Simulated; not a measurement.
# Rb2Te: a single-point run

Wanted: a converged single-point run for Rb2Te, and a check of what comes out. The structure is shown as the input types it.

Computed with an electronic-structure code (density functional or hybrid calculation with the settings of its input, plane waves (as first typed), unless a step's input says otherwise).

4 further runs of the same task are left out: 1 for a known fault of the program, 3 that didn't finish.

## 1. The starting structure

Symmetry: Fm-3m, No. 225, cubic system. Conventional cell: a = 8.552 Å, b = 8.552 Å, c = 8.552 Å, α = 90.00°, β = 90.00°, γ = 90.00°. Te (site symmetry m-3m) is surrounded by 8 Rb at 3.70 Å. Rb (site symmetry -43m) has 4 Te at 3.70 Å as nearest neighbours.

Coordinates:

```cif
data_structure
_symmetry_space_group_name_H-M 'Fm-3m'
_symmetry_Int_Tables_number 225
_cell_length_a 8.5523
_cell_length_b 8.5523
_cell_length_c 8.5523
_cell_angle_alpha 90.000
_cell_angle_beta 90.000
_cell_angle_gamma 90.000
_cell_volume 625.54
loop_
_atom_site_label
_atom_site_type_symbol
_atom_site_symmetry_multiplicity
_atom_site_Wyckoff_symbol
_atom_site_fract_x
_atom_site_fract_y
_atom_site_fract_z
_atom_site_occupancy
Te1 Te 4 a 0.00000 0.00000 0.00000 1
Rb1 Rb 8 c 0.25000 0.75000 0.75000 1
```

## 2. Running it

input.yaml

```yaml
crystal:
  lattice:
    - [0.0, 4.2761695333, 4.2761695333]
    - [4.2761695333, 0.0, 4.2761695333]
    - [4.2761695333, 4.2761695333, 0.0]
  atoms:
    - { symbol: Te, position: [0.0, 0.0, 0.0] }
    - { symbol: Rb, position: [0.25, 0.25, 0.25] }
    - { symbol: Rb, position: [0.75, 0.75, 0.75] }
kpoints:
  mp_grid: { grid: [4, 4, 4] }
hamiltonian:
  xc: pbe
scf:
  occupations: { method: fixed }
  n_extra_bands: 4
  convergence: { dr2_threshold: 1.0 }
  max_iter: 57
output:
  forces: true
  stress: true
  eigenvalues: true
```

Run with:

```
dft run input.yaml --threads 4 --pin off --max-ram 3686MiB --backend cpu --events-out ev --progress --plain --runs-dir out
```

What happens when this is run?

The run converged and reported no error, with warnings (force scf threshold loose, stress scf threshold loose). Its log warns: «scf.convergence.dr2_threshold = 1e0 eV is looser than this run's default, which is 1e-7 eV or tighter. The error in the forces grows as the threshold's square root ...»

The threshold asked is loose, but the program put off the close and ended at dr2 = 4.4e-11, so little accuracy was lost here.

The test: delete scf.convergence.dr2_threshold (the default then holds).

Run times: of two timed runs behind this (inputs of 3 atoms), the shorter took 2.1 s of wall time and the longer 4.2 s, on 4 threads (processor not recorded). Among them: PBE single point, 2.1 s. The program was a development build.
